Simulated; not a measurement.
**GdBi in the WC-type structure**

Level of theory: DFT, PBE+U (U_eff = 6 eV on Gd 4f), scalar-relativistic, collinear spin; plane waves to 420 eV with PAW datasets, Γ-centred 8×8×4 mesh, 0.05 eV Gaussian smearing. The datasets are the program's generated set soft_2.

```
CELL_PARAMETERS angstrom
4.42318 0.00000 0.00000
-2.21159 3.83059 0.00000
0.00000 0.00000 8.00850
ATOMIC_POSITIONS crystal
Gd 0.00000 0.00000 0.00000
Bi 0.66667 0.33333 0.25000
Gd 0.00000 0.00000 0.50000
Bi 0.66667 0.33333 0.75000
```

This is a trial structure: such lanthanide and actinide compounds mostly take the rock-salt structure.

Magnetic state: antiferromagnetic, site spin moments Gd 7.18, -7.18 μB.

The run above is the reference. The same cell was run again with other input settings; several of them aren't fit for production, so the rows show the settings' effect and aren't properties of the material.

| keys changed | outcome | ΔE (meV/atom) | P (GPa) | gap on the mesh (eV) | cell moment (μB) | largest force component (eV/Å) | SCF iterations | rough core-seconds | new warnings |
| --- | --- | --- | --- | --- | --- | --- | --- | --- | --- |
| none (reference) | converged | 0.0 | 0.0 | metal | 0.00 | 0.000 | – | – | – |
| hamiltonian.xc: "pbe" → "lda"; basis.ecutrho_ratio: 4 → 12 | converged | – | -4.0 | metal | 0.00 | 0.000 | 10 | 40 | – |

ΔE is the energy with the smearing extrapolated to zero. It is left out where the change alters the Hamiltonian or the spin treatment. The varied runs start from atomic densities (corrected by the program's trained start where that serves), with the default search for lower states unless a row changes it, while the reference went on from a saved state, so a magnet may end in another state whatever the setting.

Task: What happens with these changes: basis.ecutwfc: 420 → "600 eV"; hamiltonian.xc: "pbe" → "rpbe"; hamiltonian.pseudopotentials: {"kind": "nc", "accuracy": "standard"}?

Result: outcome refused, SCF iterations 0, rough core-seconds 0.1.

Task: What happens with these changes: scf.convergence.dr2_threshold: 1e-11; scf.occupations.method: "gaussian" → "fermi_dirac"; scf.occupations.width: 0.05 → 0.2; scf.eigensolver.kind: "davidson"?

Result: outcome converged, ΔE (meV/atom) 7.2, P (GPa) 0.1, gap on the mesh (eV) metal, cell moment (μB) 0.00, largest force component (eV/Å) 0.000, SCF iterations 16, rough core-seconds 70.

2 further runs (cut off, refused for memory, with changed atoms or starts, or in doubt) are left out.

Of the reference: These numbers lack spin–orbit coupling. The run wasn't fully tested for a lower electronic state. Site moments are of spin, integrated over atomic spheres.

Hardware used for the timed runs behind this: 2 threads of Arm Neoverse V2. The hosts were shared with other jobs. The program was a development build.
